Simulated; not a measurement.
**BeH2O2 — ¹⁷O NMR of the central transition**

Cell: a COD entry, ions relaxed with PBE at fixed cell.

Space group P2_12_12_1 (No. 19); a = 4.5259, b = 4.6314, c = 7.0193 Å.

```
site  Wyckoff  site symmetry       x       y       z
  Be       4a              1  0.0428  0.6921  0.6262
  H5       4a              1  0.2757  0.0896  0.5794
  H9       4a              1  0.3536  0.4100  0.7849
 O13       4a              1  0.1713  0.1143  0.0569
 O17       4a              1  0.1563  0.3934  0.7254
```

One atom of each set is listed.

All values are calculated (DFT, r2SCAN, plane waves and PAW, scalar-relativistic, 500 eV cutoff, Γ-centred 5×5×4 k-points, Fermi–Dirac smearing 0.02 eV), not measured.

¹⁷O has I = 5/2 and Q = -25.58 mb (Pyykkö 2018); at 9.4 T its Larmor frequency is ν₀ = 54.3 MHz. Only the quadrupole interaction is simulated: positions count from each site's isotropic chemical shift, and J coupling is left out, as are shift anisotropy and dipolar coupling, which fast spinning averages.

Task: Give C_Q, η, the quadrupolar product P_Q = |C_Q|(1 + η²/3)^½, the second-order isotropic shift and the breadth of the pattern (fast magic-angle spinning) for each O site.

Result: 

```tsv
site	first shell	C_Q (MHz)	η	P_Q (MHz)	δ_QIS (ppm)	breadth (kHz)
O13	1 H at 0.99 Å, 2 Be at 1.65 Å; also 1 H at 1.82 Å	-6.41	0.48	6.66	-90.2	11.4
O17	1 H at 0.99 Å, 2 Be at 1.63–1.66 Å; also 1 H at 1.82 Å	-6.35	0.46	6.57	-87.9	11.1
```

δ_QIS = −(ν_Q²/30ν₀²)[I(I+1) − 3/4](1 + η²/3) × 10⁶ ppm with ν_Q = 3|C_Q|/[2I(2I−1)]; it falls as 1/B₀² in ppm, and the breadth as 1/B₀ in kHz.

At O13 and O17 V_zz points along its shortest bond, to H (within 4°) in each case.

The largest force is 0.4 eV/Å, so the atoms aren't at the calculated equilibrium and relaxing them would move these values.

Timing: the run behind this (20 atoms in its input) took 64 s of wall time on one thread of Arm Neoverse V1. The command was `dft run input.yaml --threads 1 --pin off --max-ram 2560MiB --backend cpu --events-out ev --progress --plain --runs-dir out`. The host was shared, so the time is rough. The program was a development build.
